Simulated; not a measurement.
# 17O NMR of the central transition in Si2N2O at a changed volume

Cell: a measured structure from the Crystallography Open Database (COD), relaxed with PBE at fixed cell and then changed (volume scaled by 1.04, ions relaxed).

```cif
data_Si2N2O
_symmetry_space_group_name_H-M 'Cmc2_1'
_symmetry_Int_Tables_number 36
_cell_length_a 8.9857
_cell_length_b 5.5653
_cell_length_c 4.9128
_cell_angle_alpha 90.000
_cell_angle_beta 90.000
_cell_angle_gamma 90.000
loop_
_atom_site_label
_atom_site_type_symbol
_atom_site_symmetry_multiplicity
_atom_site_Wyckoff_symbol
_atom_site_fract_x
_atom_site_fract_y
_atom_site_fract_z
Si Si 8 b 0.1773 0.8504 0.7247
N N 8 b 0.2207 0.8769 0.3813
O O 4 a 0.5000 0.2942 0.7720
```

One atom of each set is listed; the run and its k-mesh use a cell of 10 atoms with edges of 5.28, 5.28, 4.91 Å.

The numbers come from a DFT calculation (PBE, plane waves and PAW, scalar-relativistic, 420 eV cutoff, Γ-centred 7×7×6 k-points, Fermi–Dirac smearing 0.02 eV).

17O has I = 5/2 and Q = -25.58 mb (Pyykkö 2018); at 14.1 T its Larmor frequency is ν₀ = 81.4 MHz. Only the quadrupole interaction is simulated: positions count from each site's isotropic chemical shift, and J coupling is left out, as are shift anisotropy and dipolar coupling, which fast spinning averages.

Simulated pattern of one O site (fast magic-angle spinning, Gaussian broadening 0.3 kHz):

(offset (kHz), height): (-6.796, 0), (-6.592, 2), (-6.388, 5), (-6.184, 6), (-5.980, 6), (-5.776, 6), (-5.572, 6), (-5.368, 6), (-5.164, 6), (-4.960, 7), (-4.756, 7), (-4.552, 7), (-4.348, 16), (-4.144, 54), (-3.940, 80), (-3.736, 63), (-3.532, 50), (-3.328, 45), (-3.124, 43), (-2.920, 41), (-2.716, 41), (-2.512, 41), (-2.308, 42), (-2.105, 43), (-1.901, 46), (-1.697, 51), (-1.493, 59), (-1.289, 77), (-1.085, 100), (-0.881, 68), (-0.677, 14), (-0.473, 1)

(1) Which |C_Q| and η does the pattern imply?

Answers

(1) The pattern spans 5.71 kHz before broadening and its centre of gravity is at -2.61 kHz, which fixes P_Q; the places of the horns and steps fix η. That gives P_Q = 5.95 MHz, |C_Q| = 5.95 MHz and η = 0.06. The sign of C_Q can't be read from the pattern.

At O V_zz runs parallel to the line that joins its two neighbours (within 1°).

Timing: the run behind this (10 atoms in its input) took 24 s of wall time on 4 threads of Intel Xeon Platinum 8488C (Sapphire Rapids), with a peak memory of 0.62 GiB. Launch command: `dft run input.yaml --threads 4 --pin off --max-ram 8192MiB --backend cpu --events-out ev --progress --plain --runs-dir out`. The host was shared, so the time is rough. The program was a development build.
